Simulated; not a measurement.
Level of theory: DFT PBE, scalar-relativistic, plane waves, PAW. All cells share a 420 eV cutoff and Γ-centred k meshes spaced about 0.3 Å⁻¹ or finer (0.25 for metals, 2π included). No spin polarisation.

Relaxed forms of B₅P:

Cell 1.

```
B P
1.0
     4.23712   -2.96871    0.00000
     4.23712    2.96871    0.00000
    -2.96765    0.00000    4.14906
B P
10 2
Cartesian
  2.0650 -1.4896 3.8568
  2.0650 1.4896 3.8568
  3.4416 1.4896 0.2923
  3.4416 -1.4896 0.2923
  -1.9510 0.0000 2.7821
  7.4575 0.0000 1.3670
  5.0473 -1.0045 2.7568
  0.4593 1.0045 1.3922
  5.0473 1.0045 2.7568
  0.4593 -1.0045 1.3922
  2.1546 0.0000 0.4299
  3.3520 0.0000 3.7192
```

Cell 2.

```
B P
1.0
     4.27935    0.00000    0.00000
     0.00000    4.27935    0.00000
     0.00000    0.00000    4.41582
B P
5 1
Cartesian
  2.1397 2.1397 0.9241
  2.1397 0.8326 2.0092
  0.8326 2.1397 2.0092
  2.1397 3.4468 2.0092
  3.4468 2.1397 2.0092
  2.1397 2.1397 3.4475
```

Question: How do gap and energy differ between these forms?

Answer: Gaps on the mesh: 0.88 eV for cell 2, none for cell 1. Lowest in energy is cell 2; cell 1 lies 48 meV/atom higher. The lowest form also has the widest gap. Counting B atoms around P (those within 1.25 times the shortest such distance or 1.15 times the sum of covalent radii): cell 1 (C2/m, 8.7 Å³/atom) has P 7 and B–B bonds in all directions (shortest 1.70 Å); cell 2 (P4mm, 13.5 Å³/atom) has P 5 and B–B nets (shortest 1.67 Å).

Gaps are read on each cell's k mesh and can be smaller between its points; Kohn–Sham gaps at this level usually fall short of measured ones, and a small gap can close altogether. Even the lowest cell shown lies +0.10 eV/atom against the elements' standard structures at this level. With atoms moved at random, cell 2 came back. Cell 1 had no clear such test and can be a saddle point. Some candidate types were left out of the draw beforehand, so a known form may be missing.

Wall time of the runs, where recorded: PBE cell relaxation (2 runs, 6 to 12 atoms), 38 s to 5.3 min each on one thread; PBE phonon run, 5.2 min on 3 threads. They ran on Intel Xeon at 2.5 GHz (Skylake/Cascade Lake). Launch command of the longest: `dft run input.yaml --threads 1 --pin off --max-ram 2560MiB --backend cpu --events-out ev --progress --plain --runs-dir out`. Each time covers all that its run computed. The hosts were shared with other jobs. The program was a development build.
